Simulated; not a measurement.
The computed numbers are results of PBE, scalar-relativistic (no spin polarisation) in a plane-wave PAW code at 420 eV, Γ-centred 10×10×10 mesh, 0.05 eV Gaussian smearing; PAW files: the program's generated set soft_2.

A crystal of composition KXSe2, relaxed at this level of theory, gives this pattern between 10° and 80°.

Cu Kα1 powder pattern (kinematic, no thermal factors).
```csv
2θ (°),relative intensity
11.52,41
23.38,9
27.84,100
35.87,15
39.03,34
40.50,37
42.25,11
47.29,1
47.35,5
49.52,9
49.86,19
55.20,4
57.51,11
60.26,2
61.24,1
63.99,1
64.03,12
65.83,4
66.11,16
69.71,3
70.66,4
72.69,10
73.68,6
74.88,2
75.14,7
```

Task: Which lattice and cell does the pattern come from?

Result: Trigonal, space group R-3m (No. 166), a = 4.451 Å, b = 4.451 Å, c = 23.020 Å, α = 90.00°, β = 90.00°, γ = 120.00°. The line positions fix the lattice at most, not the space group, and lines under 1 % of the strongest aren't listed; this is the group of the computed cell.

The calculation on KXSe2, where X is one element, gave:

```
Band gap                                              : 2.32 eV
Smallest direct gap                                   : 2.65 eV
Bader charges                                         : K 0.79; X 1.77; Se -1.28 e
f electrons (orthogonalised atomic orbitals)          : X 0.24
Formation energy from the elements (0 K, uncorrected) : -1.83 eV/atom
Bulk modulus (Birch–Murnaghan)                        : 31 GPa
Pressure derivative B0′                               : 4.6
```

Sites: K on 3b, X on 3a, Se on 6c.

Task: Which element is X?
A. Pr
B. Ce
C. La
D. Cs

Result: C. X is La, so the compound is KLaSe2.

This is a trial structure made by placing the elements on a prototype's sites, so it needn't be the stable form.

Kohn–Sham gaps of semilocal functionals lie under measured ones, often by a third or more. For elements this heavy, spin–orbit coupling would shift levels and gaps; it isn't included here.

Wall times with 4 atoms in the input, where recorded: PBE fixed-volume relaxation (7 runs), 59 to 75 s each; PBE single point, 83 s. They ran on 2 threads of Arm Neoverse V2. Launch command: `dft run input.yaml --threads 2 --pin off --max-ram 2662MiB --backend cpu --events-out ev --progress --plain --runs-dir out`. The times give a sense of scale, and aren't a controlled comparison. The hosts were shared, and the program was a development build.
